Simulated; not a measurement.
Start of a relaxation of Zr3F2:

```yaml
crystal:
  lattice:
    - [4.80732, 0.00000, 0.00000]
    - [-2.40366, 4.16326, 0.00000]
    - [0.00000, 0.00000, 4.06773]
  atoms:
    - { symbol: Zr, position: [0.50000, 0.00000, 0.00000] }
    - { symbol: Zr, position: [0.00000, 0.50000, 0.00000] }
    - { symbol: Zr, position: [0.50000, 0.50000, 0.00000] }
    - { symbol: F, position: [0.00000, 0.00000, 0.50000] }
    - { symbol: F, position: [0.00000, 0.00000, 0.00000] }
```

Computed with DFT PBE, scalar-relativistic, plane waves, PAW. Cutoff 420 eV, Gaussian smearing, Γ-centred meshes. Cell and atoms relax first on a coarse mesh and then on a finer one. In between, the cell is made exact in the group found at 0.06 Å. In metals the finer mesh still leaves noise of several meV/atom or more. The steps can't lower the symmetry of their start. No spin polarisation.

A guess keeps its type if space group and coordination stay and the shape of the cell changes little (axis ratios within about 15 %, angles within 6°); the volume may change.

Question: Does this structure survive the relaxation?

Answer: It keeps its type. The symmetry stays P6/mmm (No. 191). The volume per atom grows by 36.0 %, from 16.3 to 22.1 Å³. The shortest distance goes from 2.03 Å (F–F) to 2.16 Å (F–F). The ratio c/a of the conventional cell changes by a factor of 0.94. Counting neighbours within 15 % of an atom's shortest distance, the start has F 2, Zr 6 and the end F 2, Zr 6.

Formation energies are uncorrected and refer to the elements' standard structures at the same level (F₂ as a molecule).

Question: At what energy does it end?

Answer: +0.20 eV/atom. A positive value: parting into the elements would lower its energy.

The last run used a 12×12×10 mesh (in the run's order of axes) for its 5-atom cell and Gaussian smearing of 0.10 eV. The cell is a metal run without spin; a magnetic state may lie lower. Symmetry constrained the relaxation, so the result can be a saddle point. Another cell of Zr3F2 relaxed alike, in R32, lies 1.21 eV/atom lower, so this cell isn't the stable form at this level.

Wall times with 5 atoms in the input, where recorded: PBE single point (2 runs), 5.9 to 28 s each; PBE cell relaxation (3 runs), 57 s to 4.3 min each. They ran on one thread of Intel Xeon Platinum 8259CL (Skylake/Cascade Lake). Launch command: `dft run input.yaml --threads 1 --pin off --max-ram 2560MiB --backend cpu --events-out ev --progress --plain --runs-dir out`. Each time covers all that its run computed. The hosts were shared, so the times are rough. The program was a development build.
